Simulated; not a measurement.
Computed with DFT PBE, scalar-relativistic, plane waves, PAW. All cells share a 420 eV cutoff and Γ-centred k meshes spaced at most about 0.3 Å⁻¹ (about 0.25 or finer for metals, 2π included). Cells run with spin keep no moment; the others have no spin polarisation.

Temperature and zero-point effects are left out.

Question: Order these relaxed structures of IrPt2 by energy, lowest first, with the energy over the lowest of them.
A. Space group I4/mmm (No. 139), tetragonal, a = 2.786 Å, c = 11.800 Å. Around Ir lie 8 Pt at 2.75 Å and 4 Ir at 2.79 Å; around Pt lie 4 Ir at 2.75 Å and 8 Pt at 2.79–2.85 Å.
B. Space group Immm (No. 71), orthorhombic, a = 2.796 Å, b = 3.920 Å, c = 8.343 Å. Ir has 10 Pt at 2.77–2.80 Å and 2 Ir at 2.80 Å; Pt is surrounded by 7 Pt at 2.75–2.80 Å and 5 Ir at 2.77–2.80 Å.
C. Space group P-3m1 (No. 164), trigonal, a = 2.795 Å, c = 6.764 Å. Ir has 6 Pt at 2.75 Å and 6 Ir at 2.80 Å; around Pt lie 3 Ir at 2.75 Å and 9 Pt at 2.80–2.83 Å.

Answer: C (0 meV/atom), A (14 meV/atom), B (27 meV/atom). Counting all near atoms (those within 1.25 times the shortest distance at each site): C has Ir 12, Pt 12; A has Ir 12, Pt 12; B has Ir 12, Pt 12. All come from invented guesses. The lowest form computed isn't among them: it has Ir and Pt ordered on fcc sites, space group P4/nmm (No. 129), 15.3 Å³/atom and lies 54 meV/atom below the best shown. Even the lowest of the cells shown lies +0.07 eV/atom against the elements.

The k mesh leaves some 4 meV/atom of noise in the energy of each metallic cell. These runs have no spin–orbit coupling, which can matter for Ir and Pt. Cells relaxed within their symmetry can be saddle points. Some candidate types were left out of the draw beforehand, so a known form may be missing.
